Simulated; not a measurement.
**Energy, volume and coordination in ScAl2N3**

Level of theory: DFT PBE, scalar-relativistic, plane waves, PAW. Settings: cutoff 420 eV, Γ-centred meshes spaced at most about 0.3 Å⁻¹ (2π included), Gaussian smearing. No spin polarisation.

All energies are static (0 K, no zero-point motion). Rows are sorted by volume; energies count from the lowest form computed. Coordination counts N atoms around Al and Sc (those within 1.25 times the shortest such distance or 1.15 times the sum of covalent radii, 1.27 where that leaves under three; a plus sign parts nearer from farther groups). The table shows 5 of 8 forms computed.

| row | form | source | atoms | coordination | V (Å³/atom) | gap on mesh (eV) | ΔE (meV/atom) |
| --- | --- | --- | --- | --- | --- | --- | --- |
| 1 | I4/mmm | invented | 6 | Sc 6, Al 6 | 9.6 | 0.73 | 129 |
| 2 | P3m1 | invented | 6 | Sc 3+3, Al 4 | 11.5 | 3.26 | 122 |
| 3 | Cmc2_1 | invented | 12 | Sc 4, Al 4 | 11.7 | 2.99 | 0 |
| 4 | P31m | invented | 12 | Sc 4, Al 4 | 11.9 | 3.47 | ? |
| 5 | P3m1 | invented | 6 | Sc 4, Al 4 | 11.9 | 2.94 | 96 |

The cell of row 4:

```xyz
12
Lattice="5.6772 0.0000 0.0000 -2.8386 4.9166 0.0000 0.0000 0.0000 5.0974" Properties=species:S:1:pos:R:3 pbc="T T T"
Sc    2.8386    1.6389    5.0288
Sc    0.0000    3.2778    5.0288
Al   -0.9255    1.6031    2.5499
Al    1.9131    3.3136    2.5499
Al    1.8510    0.0000    2.5499
Al    0.0000    0.0000    5.0850
N    -0.8775    1.5198    4.4432
N     1.9612    3.3968    4.4432
N     1.7549    0.0000    4.4432
N     2.8386    1.6389    2.0857
N     0.0000    3.2778    2.0857
N     0.0000    0.0000    1.9128
```

Question: How far above the lowest form does the open row lie?

Answer: 42 meV/atom, which puts it above row 3 and below row 5. Counting N atoms around Al and Sc, row 4 and the lowest form (row 3) both have Sc 4, Al 4.

An observed structure of this formula, if there is one, may be missing.

Kohn–Sham gaps at this level usually fall short of measured ones. Cells relaxed within their symmetry can be saddle points. Some candidate types were left out of the draw beforehand, so a known form may be missing.
